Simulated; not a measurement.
All numbers below come from an electronic-structure code, DFT PBE, scalar-relativistic, plane waves, PAW. Settings: cutoff 420 eV, Γ-centred meshes spaced at most about 0.3 Å⁻¹, and about 0.25 Å⁻¹ or finer for metals (2π included), Gaussian smearing. No spin polarisation.

All energies are static (0 K, no zero-point motion).

Compare these two cells of Sn3Te, each relaxed at this level.

A.

```yaml
crystal:
  lattice:
    - [0.00000, 3.83054, 3.83054]
    - [3.83054, 0.00000, 3.83054]
    - [3.83054, 3.83054, 0.00000]
  atoms:
    - { symbol: Sn, position: [0.75000, 0.75000, 0.75000] }
    - { symbol: Sn, position: [0.25000, 0.25000, 0.25000] }
    - { symbol: Sn, position: [0.00000, 0.00000, 0.00000] }
    - { symbol: Te, position: [0.50000, 0.50000, 0.50000] }
```

B.

```yaml
crystal:
  lattice:
    - [-3.12843, 3.12843, 3.12843]
    - [3.12843, -3.12843, 3.12843]
    - [3.12843, 3.12843, -3.12843]
  atoms:
    - { symbol: Sn, position: [0.00000, 0.50000, 0.50000] }
    - { symbol: Sn, position: [0.50000, 0.00000, 0.50000] }
    - { symbol: Sn, position: [0.50000, 0.50000, 0.00000] }
    - { symbol: Te, position: [0.00000, 0.00000, 0.00000] }
```

**Question.** Which is lower in energy, and by how much?

**Answer.** B is lower, by 148 meV/atom. A has the BiF3 (D0_3) type, space group Fm-3m (No. 225), 28.1 Å³/atom and no gap on its mesh; B has space group Im-3m (No. 229), 30.6 Å³/atom and no gap. Counting Sn atoms around Te (those within 1.25 times the shortest such distance or 1.15 times the sum of covalent radii, 1.27 where that leaves under three; a plus sign parts nearer from farther groups; the shortest distance is added where it exceeds 1.18 times the sum of covalent radii), A has Te 8+6 from 3.3 Å and B has Te 6. The lower one is the more open, so pressure narrows the difference. Both come from invented guesses. Checks on B: no imaginary mode at Γ (other wave vectors untested).

Spin–orbit coupling, which can matter for Te, is left out. Cells relaxed within their symmetry can be saddle points.
